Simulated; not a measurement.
# YSe (rocksalt): other levels of theory at one geometry

Aim: keep the cell of YSe (rocksalt) fixed and change the level of theory, to see how the gap and the pressure move.

Program: an electronic-structure code. Level of theory: DFT at several levels, plane waves, PAW. These are calculated values, not measurements.

1 further run of the same task is left out (it didn't finish).

### 1 The starting structure

Symmetry: Fm-3m, No. 225, cubic system. The conventional cell has a = 5.770 Å, b = 5.770 Å, c = 5.770 Å, α = 90.00°, β = 90.00°, γ = 90.00°. Around Y (site symmetry m-3m) lie 6 Se at 2.88 Å. Se (site symmetry m-3m) has 6 Y at 2.88 Å as nearest neighbours.

Structure file:

```xyz
2
Lattice="0.0000 2.8849 2.8849 2.8849 0.0000 2.8849 2.8849 2.8849 0.0000" Properties=species:S:1:pos:R:3 pbc="T T T"
Y     2.8849    2.8849    2.8849
Se    0.0000    0.0000    0.0000
```

An earlier run at PBE left this cell at 24.010 Å³/atom and 0.00 GPa (10×10×10 mesh), no gap.

Levels to run: PBE+SOC; r²SCAN; PBEsol; LDA. Hardware: 2 threads of Intel Xeon at 2.70GHz, shared host.

### 2 PBE+SOC

Contents of input.yaml:

```yaml
crystal:
  lattice:
    - [0.0, 2.8849177725, 2.8849177725]
    - [2.8849177725, 0.0, 2.8849177725]
    - [2.8849177725, 2.8849177725, 0.0]
  atoms:
    - { symbol: "Y", position: [0.5, 0.5, 0.5] }
    - { symbol: Se, position: [0.0, 0.0, 0.0] }
basis:
  ecutwfc: 420
  ecutrho_ratio: 4
kpoints:
  mp_grid: { grid: [10, 10, 10] }
hamiltonian:
  xc: pbe
scf:
  occupations: { method: gaussian, width: 0.05 }
output:
  forces: true
  stress: true
  eigenvalues: true
  populations: true
  dos: { projected: true, de: 0.02 }
  write_density: true
  write_potential: true
  elf: true
  volumetric_format: npy
magnetization:
  noncollinear: true
  spin_orbit: true
```

Run with:

```sh
$ dft run input.yaml --threads 2 --pin off --max-ram 2662MiB --backend cpu --events-out ev --progress --plain --runs-dir out
```

The runs that follow: r²SCAN; PBEsol; LDA.

Before running it: what results should come out? Wanted: for each run, pressure.

**Answer**, as computed:

| level | mesh | gap on the mesh (eV) | pressure (GPa) | time |
| --- | --- | --- | --- | --- |
| PBE | 10×10×10 | metal | 0.0 | 14 s* |
| LDA | 10×10×10 | metal | -5.4 | 2.4 s |
| PBEsol | 10×10×10 | metal | -3.3 | 2.4 s |
| PBE+SOC | 10×10×10 | metal | 0.0 | 13 s* |
| r²SCAN | 10×10×10 | metal | -0.4 | 5.1 s |

Times are on 2 threads of Intel Xeon at 2.70GHz, shared host. * Includes bands or densities of states.

The pressure runs from -5.4 GPa (LDA) to 0.0 GPa (PBE+SOC); a negative pressure means that level wants a smaller cell, a positive one a larger cell. Every level gives a metal. Total energies of different levels have different zeros and can't be compared.
